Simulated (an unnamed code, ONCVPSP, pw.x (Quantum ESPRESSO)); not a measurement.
## What a changed setting does to a pw.x run (bcc Sb)

Potential: optimised norm-conserving Vanderbilt (ONCV), ONCVPSP 4.0.1.1 (patched build), PBE; core [Ar] 3d10, reference 4s2 4p6 4d10 5s2; waves: 4s+5s: rc 1.35 bohr, ncon 5, nbas 9, qcut 11 1/bohr, 3 projectors, debl 2.4 Ha; 4p: rc 1.15 bohr, ncon 4, nbas 7, qcut 10.2 1/bohr, 1 projector; 4d: rc 1.15 bohr, ncon 4, nbas 8, qcut 10.7 1/bohr, local; local part: the d channel; core correction: none.

The reference run (k-mesh 12³, cutoffs 125/500 Ry, Fermi–Dirac 0.01 Ry, mixing_beta 0.4, conv_thr 1e-9, no spin) gives -0.52 GPa at 27.282 Å³/atom, where all-electron LAPW gives -0.06 GPa. This run, with its own iteration cap, changes electron_maxstep to 6, a wrong or extreme entry chosen on purpose.

```
&control
  calculation='scf', prefix='x', pseudo_dir='./', outdir='./tmp', tstress=.true., disk_io='none'
/
&system
  ibrav=0, nat=1, ntyp=1, ecutwfc=125, ecutrho=500, nbnd=20,
  occupations='smearing', smearing='fd', degauss=0.01
/
&electrons
  conv_thr=1e-09, mixing_beta=0.4, electron_maxstep=6
/
ATOMIC_SPECIES
Sb 1.0 Sb.UPF
CELL_PARAMETERS angstrom
  -1.89643839 1.89643839 1.89643839
  1.89643839 -1.89643839 1.89643839
  1.89643839 1.89643839 -1.89643839
ATOMIC_POSITIONS crystal
Sb 0.0000 0.0000 0.0000
K_POINTS automatic
12 12 12 0 0 0
```

```bash
pw.x < Sb.scf.in > Sb.scf.out
```

**Question.** How does the run end?

**Answer.** It does not reach self-consistency within its iteration cap.

```
Message from routine setup:
     using ibrav=0 with symmetry is DISCOURAGED, use correct ibrav instead
     lattice parameter (alat)  =       6.2072  a.u.
     unit-cell volume          =     184.1081 (a.u.)^3
     number of electrons       =        23.00
     number of Kohn-Sham states=           20
     kinetic-energy cutoff     =     125.0000  Ry
     charge density cutoff     =     500.0000  Ry
     scf convergence threshold =      1.0E-09
     Exchange-correlation= PBE
     number of k points=    72  Fermi-Dirac smearing, width (Ry)=  0.0100
     iteration #  1     ecut=   125.00 Ry     beta= 0.40
     total energy              =    -473.82762092 Ry
     estimated scf accuracy    <      23.66463478 Ry
     iteration #  2     ecut=   125.00 Ry     beta= 0.40
     total energy              =    -479.80326414 Ry
     estimated scf accuracy    <       0.06986448 Ry
     iteration #  3     ecut=   125.00 Ry     beta= 0.40
     total energy              =    -479.81530698 Ry
     estimated scf accuracy    <       0.02560094 Ry
     iteration #  4     ecut=   125.00 Ry     beta= 0.40
     total energy              =    -479.81848182 Ry
     estimated scf accuracy    <       0.00252256 Ry
     iteration #  5     ecut=   125.00 Ry     beta= 0.40
     total energy              =    -479.81882779 Ry
     estimated scf accuracy    <       0.00006010 Ry
     iteration #  6     ecut=   125.00 Ry     beta= 0.40
     total energy              =    -479.81885011 Ry
     estimated scf accuracy    <       0.00007098 Ry
     convergence NOT achieved after   6 iterations: stopping
     Message from routine punch:
     Nothing written, as per user request (disk_io='none')
```

The run took about 36 s on one core of a shared host (Intel(R) Xeon(R) 6975P-C, 192 threads, 1512 GiB, load 46).

The version of Quantum ESPRESSO was 7.5.
